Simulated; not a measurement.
# HfSi$_{2}$: predicting SCF behaviour

The cell (18 atoms) is HfSi$_{2}$ as a thin unrelaxed slab with vacuum.

```yaml
crystal:
  lattice:
    - [5.18843, 0.00000, 0.00000]
    - [-1.30342, 7.40672, 0.00000]
    - [0.00000, 0.00000, 18.35429]
  atoms:
    - { symbol: Si, position: [0.47710, 0.10208, 0.06735] }
    - { symbol: Si, position: [0.01443, 0.03161, 0.21017] }
    - { symbol: Si, position: [0.47482, 0.98144, 0.33871] }
    - { symbol: Si, position: [0.13830, 0.83571, 0.12610] }
    - { symbol: Si, position: [0.63345, 0.77263, 0.24473] }
    - { symbol: Si, position: [0.13965, 0.68157, 0.39925] }
    - { symbol: Hf, position: [0.64149, 0.73228, 0.11308] }
    - { symbol: Hf, position: [0.18418, 0.69210, 0.24910] }
    - { symbol: Hf, position: [0.64257, 0.62053, 0.39196] }
    - { symbol: Hf, position: [0.99572, 0.17929, 0.07051] }
    - { symbol: Hf, position: [0.51176, 0.12795, 0.21886] }
    - { symbol: Hf, position: [0.97347, 0.06861, 0.34632] }
    - { symbol: Si, position: [0.34817, 0.48927, 0.01923] }
    - { symbol: Si, position: [0.79607, 0.41828, 0.15208] }
    - { symbol: Si, position: [0.34177, 0.35351, 0.30418] }
    - { symbol: Si, position: [0.79210, 0.46266, 0.01892] }
    - { symbol: Si, position: [0.36371, 0.42417, 0.16915] }
    - { symbol: Si, position: [0.77831, 0.37953, 0.30118] }
```

Atoms are numbered from 1 in the order listed.

Theory: development build ahead of 0.2.0, DFT, r2SCAN, PAW, plane waves, scalar-relativistic.

```json
{
 "Plane-wave cutoff": "500 eV",
 "k-point mesh": "3×2×1 (Γ-centred)",
 "Occupations": "Fermi–Dirac smearing, 0.1 eV",
 "Spin": "off"
}
```

The starting density is a sum of atomic densities corrected by a trained network, so it is already close to self-consistency.

Default run: converged in 10 iterations, without spin polarisation. The search for lower states is off, and runs that name a mixer don't switch to direct minimisation.

(1) Change to fixed occupations (limit 50 iterations). Does it converge, and to what?

(2) Change to Broyden, β 0.5, preconditioner Resta (limit 50 iterations). Does it converge, and to what?

(3) What happens with Fermi–Dirac width 0.0005 eV, no switch to direct minimisation (limit 50 iterations)?

(4) Change to Anderson, β 0.5, history 4, no preconditioner (limit 50 iterations). Does it converge, and to what?

## Answers

(1) Converged in 13 iterations: free energy shifted by +7.0 meV/atom, zero-width estimate shifted by -0.4 meV/atom, forces change by up to 0.197 eV/Å.

(2) Converged in 16 iterations: the same free energy, Resta's filter was dropped, as the levels read as a metal's, so the mixing went unfiltered.

(3) Converged in 13 iterations: free energy shifted by +7.0 meV/atom, zero-width estimate shifted by -0.4 meV/atom, forces change by up to 0.197 eV/Å.

(4) Converged in 26 iterations: the same free energy.

Time and hardware: 5 timed runs behind this (inputs of 18 atoms) took 2.1 to 4.4 min of wall time each (median 2.4 min), on 2 threads (processor not recorded).
